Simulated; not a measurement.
Elements on the sites of an ideal bcc lattice, at a guessed lattice constant:

```
CELL_PARAMETERS angstrom
-4.64422 4.64422 -1.54807
-4.64422 -1.54807 4.64422
1.54807 4.64422 4.64422
ATOMIC_POSITIONS crystal
V 0.00000 0.00000 0.00000
V 0.60000 0.10000 0.10000
V 0.10000 0.60000 0.10000
V 0.20000 0.20000 0.20000
V 0.80000 0.30000 0.30000
V 0.00000 0.50000 0.50000
V 0.90000 0.90000 0.40000
V 0.60000 0.60000 0.60000
V 0.70000 0.20000 0.70000
Mo 0.40000 0.40000 0.40000
Mo 0.50000 0.00000 0.50000
Mo 0.10000 0.10000 0.60000
Mo 0.20000 0.70000 0.70000
Mo 0.80000 0.80000 0.80000
Mo 0.40000 0.90000 0.90000
W 0.50000 0.50000 0.00000
W 0.70000 0.70000 0.20000
W 0.30000 0.80000 0.30000
W 0.30000 0.30000 0.80000
W 0.90000 0.40000 0.90000
```

Cell and atoms were relaxed without symmetry on coarser meshes and computed once more. Level of theory: DFT PBE, scalar-relativistic, plane waves, PAW.

Settings: cutoff 420 eV, Γ-centred mesh 5×5×5 on the computed 20-atom cell, Gaussian smearing of 0.10 eV; no spin polarisation.

The relaxation ran on 2×2×2 (shifted) and then 3×3×3 k points with a smearing of 0.1 eV, from sites shaken by 0.02 Å.

Question: What does the relaxation give?

Answer: A volume of 14.80 Å³/atom and no gap on the mesh. It lies 0.09 eV/atom below the elements' standard states (static lattices, no corrections for gases). The atoms leave their sites by 0.03 Å (root mean square) and 0.05 Å at most, and the cell stretches by up to 0.2 % at fixed volume.

```yaml
crystal:
  lattice:
    - [-4.63954, 4.63934, -1.53700]
    - [-4.64805, -1.54136, 4.65088]
    - [1.53460, 4.63719, 4.64019]
  atoms:
    - { symbol: V, position: [0.99906, 0.00201, 0.00187] }
    - { symbol: V, position: [0.60238, 0.10003, 0.10070] }
    - { symbol: V, position: [0.09873, 0.59996, 0.10205] }
    - { symbol: V, position: [0.19597, 0.20143, 0.20112] }
    - { symbol: V, position: [0.80180, 0.30122, 0.29980] }
    - { symbol: V, position: [0.99910, 0.49824, 0.49662] }
    - { symbol: V, position: [0.89842, 0.90245, 0.39775] }
    - { symbol: V, position: [0.60314, 0.59933, 0.59768] }
    - { symbol: V, position: [0.70444, 0.20054, 0.69861] }
    - { symbol: Mo, position: [0.40211, 0.39894, 0.39871] }
    - { symbol: Mo, position: [0.50427, 0.00218, 0.49638] }
    - { symbol: Mo, position: [0.09533, 0.10268, 0.59605] }
    - { symbol: Mo, position: [0.19791, 0.70120, 0.70024] }
    - { symbol: Mo, position: [0.80151, 0.80191, 0.79831] }
    - { symbol: Mo, position: [0.40024, 0.90215, 0.90040] }
    - { symbol: W, position: [0.49954, 0.49703, 0.00044] }
    - { symbol: W, position: [0.70651, 0.70157, 0.20230] }
    - { symbol: W, position: [0.29706, 0.80152, 0.29881] }
    - { symbol: W, position: [0.30078, 0.30008, 0.80166] }
    - { symbol: W, position: [0.89900, 0.39765, 0.90088] }
```

The final mesh leaves forces up to 0.05 eV/Å and stresses up to 0.4 GPa: the relaxation ran on a coarser mesh, so the cell's shape, its bonds and its energy belong partly to that mesh.

Spin-orbit coupling is left out, which matters for the bands of heavy elements.

Cost: 2 runs of about 15 core-minutes in all (earlier runs that led there not counted), on Arm Neoverse V1 (shared hosts).